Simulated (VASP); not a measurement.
The system is AlAs.

```
Al As
1.0
     3.75797    0.00000    0.00000
    -1.87899    3.25450    0.00000
     0.00000    0.00000    5.90689
Al As
2 2
Direct
  0.00000 0.00000 0.00000
  0.00000 0.00000 0.50000
  0.33333 0.66667 0.25000
  0.66667 0.33333 0.75000
```

The cell was built by a generator and needn't be a form met in nature.

Base run:

```yaml
Program: VASP 6.6.1
Functional: PBE
Potentials_or_basis: VASP PAW PBE potentials, release 64 (Al, As)
Cutoff: 520 eV
k_mesh: 12 × 12 × 4
Occupations: fermi-dirac, width 0.02 eV
Spin: no spin polarisation
```

Its results: band gap on the k mesh none (metal or under the smearing width); pressure 2.6 GPa.

**Question.** The run is repeated on the same cell with these changes: functional from PBE to r2SCAN. What comes out?

**Answer.** Band gap on the k mesh none (metal or under the smearing width); pressure 0.0 GPa.

Caveats: the PAW data sets were made with another functional, which shifts forces and pressure a little (some runs).

Wall times with 4 atoms in the input: PBE single point, 21 s; r2SCAN single point, 1.7 min. They ran on one MPI rank of Intel Xeon 6975P-C (Granite Rapids). Launch command: `mpirun -np 1 vasp_std > vasp.out`. The times give a sense of scale, and aren't a controlled comparison. The hosts were shared, so the times are rough.
